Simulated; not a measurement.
# YAs: LDA, GGA and meta-GGA on one cell, part 2 of 2

How much do pressure and electronic structure of YAs hang on the functional? The cell is held and solved under LDA, PBEsol, r²SCAN. Some runs scale the volume too.

Several functionals; a cell built from a prototype (rocksalt type), not taken from measurement. Earlier steps stand in the parts before.

## 10. r²SCAN, LAPW

input.yaml reads:

```yaml
crystal:
  lattice:
    - [0.0, 2.9128388846, 2.9128388846]
    - [2.9128388846, 0.0, 2.9128388846]
    - [2.9128388846, 2.9128388846, 0.0]
  atoms:
    - { symbol: "Y", position: [0.0, 0.0, 0.0] }
    - { symbol: As, position: [0.5, 0.5, 0.5] }
kpoints:
  mp_grid: { grid: [11, 11, 11] }
  band_path:
    path:
      - [0.0, 0.0, 0.0]
      - [0.5, 0.0, 0.5]
      - [0.625, 0.25, 0.625]
      - [0.375, 0.375, 0.75]
      - [0.0, 0.0, 0.0]
      - [0.5, 0.5, 0.5]
      - [0.5, 0.25, 0.75]
      - [0.5, 0.0, 0.5]
    npoints: 5
scf:
  occupations: { method: fermi_dirac, width: 0.05 }
hamiltonian:
  xc: r2scan
  pseudopotentials: { kind: all_electron, lapw: { basis_error: 0.0005 } }
output:
  forces: true
  stress: true
  eigenvalues: true
```

The run is started by

```bash
$ dft run input.yaml --threads 1 --pin off --max-ram 2048MiB --backend cpu --events-out ev --progress --plain --runs-dir out
```

The program printed, shortened:

```text
LAPW: plane waves up to 7.457 Å⁻¹, error target 5.0e-4 eV per atom; small_component_spin mean_spin; As in spheres of 1.452 Å, 23 of its electrons in bands, Dirac shells []; Y in spheres of 1.461 Å, 27 of its electrons in bands, Dirac shells []
[...]
Pseudopotentials: kind: all_electron
Pseudopotential: Y, LAPW, valence charge 27, Koelling and Harmon's equation, gaussian nucleus
Pseudopotential: As, LAPW, valence charge 23, Koelling and Harmon's equation, gaussian nucleus
Functional definition: r2SCAN
[...]
Crystal: 2 atoms, lattice volume = 49.429 Å³
Basis set: ecut = 211.86822995961307 eV, 331 PW (Γ), exchange–correlation at level 3
Bands: 30, of which v1, the nominal top of the filled ones, is band 25 counted from 1 (24 counted from 0)
Symmetry: 48 space group operations
Space group: Fm-3m (ITA 225), of the structure as read, at distance tolerance 3.7e-5 Å
k-points: 56 of 1331
[...]
the basis was enlarged: its passes take 1.1 MiB over the memory plan, 1 of 1 planned eigensolver slots
[...]
SCF iter   8: F=-153672.382898 eV  HF=-153672.382898 eV  |F-HF|=2.68e-9  |Δ(HF+E_count)|=   1.71e-7  Δρ=1.32e-6  dr2=1.00e-9  dr2_τ=5.70e-10  ethr=4.13e-10  ⟨swp⟩=3.0  Hψ=5274  notcnv=0
[...]
NSCF: frozen V_eff on 36 k-points
SCF converged after 8 iterations
Free energy (F): -153672.382898 eV
[...]
E sigma→0 (E₀):  -153672.382253 eV
Entropy (-TS):   -0.001290 eV (-0.645 meV/atom)
Fermi energy:    11.696169 eV
[...]
--- Forces (eV/Å), atoms counted from 1 ---
  atom   1  Y      0.00000000    -0.00000000    -0.00000000
  atom   2  As     0.00000000    -0.00000000    -0.00000000
[...]
--- Stress (GPa, compression-positive) ---
       -0.054343      -0.000000       0.000000
       -0.000000      -0.054343      -0.000000
        0.000000      -0.000000      -0.054343
  P = ⅓ Tr σ = -0.0543 GPa (-0.543 kbar)
--- Band table (eV; the first three rows and the last of 56) ---
[...]
```

Run time: 23 s. Hardware: 1 thread, shared host.

Read from it: pressure -0.05 GPa; no gap.

## 11. r²SCAN, PAW

input.yaml: that of step 10 with these lines changed.

```diff
@@ -25,3 +25,3 @@
   xc: r2scan
-  pseudopotentials: { kind: all_electron, lapw: { basis_error: 0.0005 } }
+  pseudopotentials: { kind: paw }
 output:
@@ -30 +30,2 @@
   eigenvalues: true
+  efg: { contact_densities: true }
```

The run is started by

```bash
$ dft run input.yaml --threads 1 --pin off --max-ram 2048MiB --backend cpu --events-out ev --progress --plain --runs-dir out
```

The program printed, shortened:

```text
Y: output.efg is read without spin–orbit coupling, which moves field gradients at and beside such atoms by some per cent and up to a factor of two; PAW files take it under magnetization.noncollinear and magnetization.spin_orbit
[...]
[... 1 set-up line as earlier in the session ...]
Pseudopotential: Y, paw, valence charge 11, recommended cutoff 500 eV (meta_gga)
Pseudopotential: As, paw, valence charge 15, recommended cutoff 500 eV (meta_gga)
[... 1 set-up line as earlier in the session ...]
[...]
Crystal: 2 atoms, lattice volume = 49.429 Å³
Basis set: ecut = 500 eV, 1243 PW (Γ), exchange–correlation on 128×128×128 points (64 copies of the dense FFT grid, shifted against one another)
Bands: 17, of which v1, the nominal top of the filled ones, is band 13 counted from 1 (12 counted from 0)
[... 2 set-up lines as earlier in the session ...]
[...]
  atom   1  Y     -0.00000000    -0.00000000    -0.00000000
  atom   2  As     0.00000000    -0.00000000     0.00000000
[...]
--- Stress (GPa, compression-positive) ---
       -0.038530      -0.000000       0.000000
       -0.000000      -0.038530       0.000000
       -0.000000      -0.000000      -0.038530
  P = ⅓ Tr σ = -0.0385 GPa (-0.385 kbar)
--- PAW observables at the nuclei: V_zz in 10²¹ V/m², potentials from the cell's mean, atoms counted from 1 ---
  atom   1  Y  V_zz =    +0.000000   η = 0.0000   by run symmetry: forbidden
            electrostatic potential = -5714.820362 V   contact ρ = 443556.159155 e/Å³
  atom   2  As V_zz =    +0.000000   η = 0.0000   by run symmetry: forbidden
            electrostatic potential = -4518.396115 V   contact ρ = 235283.527908 e/Å³
--- Band table (eV; the first three rows and the last of 56) ---
  k-point 0: bands = ["-33.5962", "-24.5752", "-24.5752", "-24.5601", "-24.5601", "-24.5601", "-12.8637", "-12.8637", "-12.8637", "-0.9828", "10.7920", "10.7920", "10.7920", "12.0778", "12.0778", "12.0778", "12.7576"]
[...]
```

Wall time 11 s (1 thread, shared host).

Read from it: pressure -0.04 GPa; no gap.

## 12. r²SCAN, LAPW, volume × 1.04

input.yaml reads:

```yaml
crystal:
  lattice:
    - [0.0, 2.9511701078, 2.9511701078]
    - [2.9511701078, 0.0, 2.9511701078]
    - [2.9511701078, 2.9511701078, 0.0]
  atoms:
    - { symbol: "Y", position: [0.0, 0.0, 0.0] }
    - { symbol: As, position: [0.5, 0.5, 0.5] }
kpoints:
  mp_grid: { grid: [11, 11, 11] }
scf:
  occupations: { method: fermi_dirac, width: 0.05 }
hamiltonian:
  xc: r2scan
  pseudopotentials: { kind: all_electron, lapw: { basis_error: 0.0005 } }
output:
  forces: true
  stress: true
  eigenvalues: true
```

The run is started by

```bash
$ dft run input.yaml --threads 1 --pin off --max-ram 2048MiB --backend cpu --events-out ev --progress --plain --runs-dir out
```

The program printed, shortened:

```text
LAPW: plane waves up to 7.345 Å⁻¹, error target 5.0e-4 eV per atom; small_component_spin mean_spin; As in spheres of 1.467 Å, 23 of its electrons in bands, Dirac shells []; Y in spheres of 1.484 Å, 27 of its electrons in bands, Dirac shells []
[...]
[... 4 set-up lines as earlier in the session ...]
[...]
Crystal: 2 atoms, lattice volume = 51.406 Å³
Basis set: ecut = 205.51965433443542 eV, 331 PW (Γ), exchange–correlation at level 3
Bands: 30, of which v1, the nominal top of the filled ones, is band 25 counted from 1 (24 counted from 0)
[... 2 set-up lines as earlier in the session ...]
k-points: 56 of 1331
[...]
the basis was enlarged: its passes take 1.6 MiB over the memory plan, 1 of 1 planned eigensolver slots
[...]
SCF iter   8: F=-153672.363462 eV  HF=-153672.363462 eV  |F-HF|=3.38e-9  |Δ(HF+E_count)|=   1.94e-7  Δρ=1.41e-6  dr2=1.00e-9  dr2_τ=1.08e-9  ethr=8.26e-10  ⟨swp⟩=2.6  Hψ=5145  notcnv=0
[...]
SCF converged after 8 iterations
Free energy (F): -153672.363462 eV
[...]
E sigma→0 (E₀):  -153672.362932 eV
Entropy (-TS):   -0.001060 eV (-0.530 meV/atom)
Fermi energy:    11.158449 eV
[...]
--- Forces (eV/Å), atoms counted from 1 ---
  atom   1  Y     -0.00000000    -0.00000000     0.00000000
  atom   2  As     0.00000000    -0.00000000     0.00000000
[...]
--- Stress (GPa, compression-positive) ---
       -2.997323       0.000000       0.000000
        0.000000      -2.997323      -0.000000
        0.000000      -0.000000      -2.997323
  P = ⅓ Tr σ = -2.9973 GPa (-29.973 kbar)
--- Band table (eV; the first three rows and the last of 56) ---
[...]
```

Wall time 19 s (1 thread, shared host).

This run gives: pressure -3.00 GPa; no gap.

## 13. r²SCAN, PAW, volume × 1.04

input.yaml: that of step 12 with these lines changed.

```diff
@@ -14,3 +14,3 @@
   xc: r2scan
-  pseudopotentials: { kind: all_electron, lapw: { basis_error: 0.0005 } }
+  pseudopotentials: { kind: paw }
 output:
@@ -19 +19,2 @@
   eigenvalues: true
+  efg: { contact_densities: true }
```

The run is started by

```bash
$ dft run input.yaml --threads 1 --pin off --max-ram 2048MiB --backend cpu --events-out ev --progress --plain --runs-dir out
```

The program printed, shortened:

```text
Y: output.efg is read without spin–orbit coupling, which moves field gradients at and beside such atoms by some per cent and up to a factor of two; PAW files take it under magnetization.noncollinear and magnetization.spin_orbit
[...]
[... 4 set-up lines as earlier in the session ...]
[...]
Crystal: 2 atoms, lattice volume = 51.406 Å³
Basis set: ecut = 500 eV, 1291 PW (Γ), exchange–correlation on 128×128×128 points (64 copies of the dense FFT grid, shifted against one another)
Bands: 17, of which v1, the nominal top of the filled ones, is band 13 counted from 1 (12 counted from 0)
[... 2 set-up lines as earlier in the session ...]
[...]
  atom   1  Y     -0.00000000     0.00000000    -0.00000000
  atom   2  As     0.00000000    -0.00000000     0.00000000
[...]
--- Stress (GPa, compression-positive) ---
       -2.983808      -0.000000       0.000000
       -0.000000      -2.983808      -0.000000
       -0.000000      -0.000000      -2.983808
  P = ⅓ Tr σ = -2.9838 GPa (-29.838 kbar)
--- PAW observables at the nuclei: V_zz in 10²¹ V/m², potentials from the cell's mean, atoms counted from 1 ---
  atom   1  Y  V_zz =    +0.000000   η = 0.0000   by run symmetry: forbidden
            electrostatic potential = -5714.035646 V   contact ρ = 443556.026476 e/Å³
  atom   2  As V_zz =    +0.000000   η = 0.0000   by run symmetry: forbidden
            electrostatic potential = -4517.829059 V   contact ρ = 235283.604021 e/Å³
--- Band table (eV; the first three rows and the last of 56) ---
  k-point 0: bands = ["-34.2681", "-25.0667", "-25.0667", "-25.0529", "-25.0529", "-25.0529", "-13.5237", "-13.5237", "-13.5237", "-1.3392", "10.2468", "10.2468", "10.2468", "11.5716", "11.5716", "11.5716", "12.1995"]
[...]
```

Wall time 10 s (1 thread, shared host).

This run gives: pressure -2.98 GPa; no gap.

## 14. Functionals side by side

| run | pressure (GPa) | SCF cycles, all passes |
| --- | --- | --- |
| LDA, LAPW | -5.13 | 7 |
| LDA, PAW | -5.14 | 7 |
| LDA, LAPW, volume × 0.96 | -2.17 | 7 |
| LDA, PAW, volume × 0.96 | -2.18 | 6 |
| PBEsol, LAPW | -3.04 | 7 |
| PBEsol, PAW | -3.04 | 6 |
| PBEsol, LAPW, volume × 1.04 | -5.57 | 10 |
| PBEsol, PAW, volume × 1.04 | -5.58 | 6 |
| r²SCAN, LAPW | -0.05 | 8 |
| r²SCAN, PAW | -0.04 | 7 |
| r²SCAN, LAPW, volume × 1.04 | -3.00 | 8 |
| r²SCAN, PAW, volume × 1.04 | -2.98 | 7 |

## 15. What came out

What follows sums up all 2 parts.

| quantity | value |
| --- | --- |
| pressure, LDA (LAPW) | -5.13 GPa |
| pressure, PBEsol (LAPW) | -3.04 GPa |
| pressure, r²SCAN (LAPW) | -0.05 GPa |
| pressure, LDA, LAPW, volume × 0.96 | -2.17 GPa |
| pressure, PBEsol, LAPW, volume × 1.04 | -5.57 GPa |
| pressure, r²SCAN, LAPW, volume × 1.04 | -3.00 GPa |

At the same cell the pressure rises in the order LDA (-5.1 GPa) < PBEsol (-3.0 GPa) < r²SCAN (-0.1 GPa) (LAPW): the lower it is, the smaller the cell that the functional wants. A straight line through the two r²SCAN volumes puts zero pressure near 24.70 Å³/atom. Over the pairs set side by side here (LDA, LDA, PBEsol, PBEsol, r²SCAN, r²SCAN), PAW stays within 0.02 GPa of LAPW.
